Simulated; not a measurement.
## Cu3SbP4: from a guess to a relaxed structure

Method: DFT PBE, scalar-relativistic, plane waves, PAW. Cutoff 420 eV, Gaussian smearing, Γ-centred meshes. Cell and atoms relax first on a coarse mesh, the cell is then made exact in the group found at 0.06 to 0.08 Å, and last on a converged mesh; the steps can't lower the symmetry of their start. No spin polarisation.

The guess for Cu3SbP4 was made by a generator: random cell by space group and Wyckoff sites (R-3m, No. 166). Lengths were set from tabulated atomic sizes, so they are only a guess.

```xyz
8
Lattice="3.2360 1.8683 4.4231 -3.2360 1.8683 4.4231 0.0000 -3.7366 4.4231" Properties=species:S:1:pos:R:3 pbc="T T T"
Cu    0.0000    1.8683    4.4231
Cu   -1.6180   -0.9342    4.4231
Cu    1.6180   -0.9342    4.4231
Sb    0.0000    0.0000    6.6347
P     0.0000   -1.8683    2.2116
P     1.6180    0.9342    2.2116
P    -1.6180    0.9342    2.2116
P     0.0000    0.0000    0.0000
```

Energies over the elements count from the elements' standard structures at the same level, with no fitted energy shifts. The references include black phosphorus.

Question: Which structure results?

Answer: The symmetry goes from R-3m (No. 166) to Pm-3m (No. 221). The volume per atom shrinks by 20.9 %, from 20.1 to 15.9 Å³. The shortest distance goes from 2.90 Å (Cu–P, Cu–Sb and P–P) to 2.51 Å (Cu–P, Cu–Sb and P–P). The end is written in a standard setting, so origin, axes and order of atoms can differ from the start's. Conventional cell: a = 5.025 Å. Around Cu lie 2 Sb at 2.51 Å and 4 P at 2.51 Å; around Sb lie 6 Cu at 2.51 Å; around P on a site of symmetry 4/mmm lie 2 P at 2.51 Å and 4 Cu at 2.51 Å; around P on a site of symmetry m-3m lie 6 P at 2.51 Å.

```yaml
crystal:
  lattice:
    - [5.02452, 0.00000, 0.00000]
    - [0.00000, 5.02452, 0.00000]
    - [0.00000, 0.00000, 5.02452]
  atoms:
    - { symbol: Cu, position: [0.50000, 0.00000, 0.50000] }
    - { symbol: Cu, position: [0.50000, 0.50000, 0.00000] }
    - { symbol: Cu, position: [0.00000, 0.50000, 0.50000] }
    - { symbol: Sb, position: [0.50000, 0.50000, 0.50000] }
    - { symbol: P, position: [0.00000, 0.50000, 0.00000] }
    - { symbol: P, position: [0.00000, 0.00000, 0.50000] }
    - { symbol: P, position: [0.50000, 0.00000, 0.00000] }
    - { symbol: P, position: [0.00000, 0.00000, 0.00000] }
```

Question: Give its energy and gap.

Answer: The energy over the elements is +0.25 eV/atom and the gap on the 6×6×6 mesh of the 8-atom cell is 0 eV (a metal).

A positive value: parting into the elements would lower its energy.

The last run used Gaussian smearing of 0.10 eV. The end has R-3m (No. 166) at a tolerance of 0.01 Å; the cell shown is made exact in the group found at 0.05 Å. These runs have no spin–orbit coupling, which can matter for Sb. The reference form of P is held partly by dispersion forces, which this level lacks. Symmetry constrained the relaxation, so the result can be a saddle point. Another cell of the same search, in P-43m, lies 148 meV/atom lower, so this cell isn't the stable form at this level.

Run times: 3 of the runs behind this (PBE cell relaxation; inputs of 8 atoms) needed 42 to 94 s of wall time each, on one thread of Arm Neoverse V1. Launch command: `dft run input.yaml --threads 1 --pin off --max-ram 2560MiB --backend cpu --events-out ev --progress --plain --runs-dir out`. The hosts were shared, so the times are rough. The program was a development build.
